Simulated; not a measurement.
antiperovskite-structured Ca3SnO

Method: PBE with spin–orbit coupling; two-component spinors; PAW, 420 eV, 6×6×6 k-mesh, Gaussian smearing of 0.05 eV; PAW files: the program's generated set soft_2.

```
Ca Sn O
1.0
     4.84292    0.00000    0.00000
     0.00000    4.84292    0.00000
     0.00000    0.00000    4.84292
Ca Sn O
3 1 1
Direct
  0.00000 0.50000 0.50000
  0.50000 0.00000 0.50000
  0.50000 0.50000 0.00000
  0.00000 0.00000 0.00000
  0.50000 0.50000 0.50000
```

The start was a prototype's sites filled with these elements; the Crystallography Open Database holds the compound in this structure.

The cell is relaxed to zero pressure at this level.

The cell has space group Pm-3m (read at 0.01 Å). In it the stress is 0.00, 0.00, 0.00, 0.00, 0.00, 0.00 GPa and the largest force component 0.000 eV/Å. Each change below starts from this cell, without further relaxation. Stress is in GPa, positive in compression, in the order xx, yy, zz, yz, xz, xy; energies are counted from the cell above and are free energies with the smearing's entropy, which match forces and stress in a metal.

Problem. One atom was moved along a Cartesian axis, and these forces appeared. Which atom, and about how far?
```
atom  Fx (eV/Å)      Fy     Fz
 Ca1      0.000   0.273  0.000
 Ca2      0.000  -0.751  0.000
 Ca3      0.000   0.273  0.000
 Sn4      0.000   0.068  0.000
  O5      0.000   0.136  0.000
```

Solution. Atom 2 (Ca) is moved by 0.12 Å along y; the energy changes by 44.1 meV per cell.

Problem. What stress follows from an engineering strain of 1 % in xz, atoms carried along?

Solution. 0.01, 0.00, 0.01, 0.00, -0.51, 0.00 GPa; the energy changes by 1.8 meV per cell.
The change of the stress over the strain gives a clamped-atom stiffness of about 51 GPa for this component.
In a harmonic crystal the energy would rise by V(½Cε² − σ₀ε), with σ₀ the stress of the unstrained cell, = 1.8 meV, which matches.

Time and hardware: 3 timed runs behind this (inputs of 5 atoms) needed 23 to 76 s of wall time each, on 4 threads of Arm Neoverse V2. Launch command: `dft run input.yaml --threads 4 --pin off --max-ram 7168MiB --backend cpu --events-out ev --progress --plain --runs-dir out`. The hosts were shared, so the times are rough. The program was a development build.
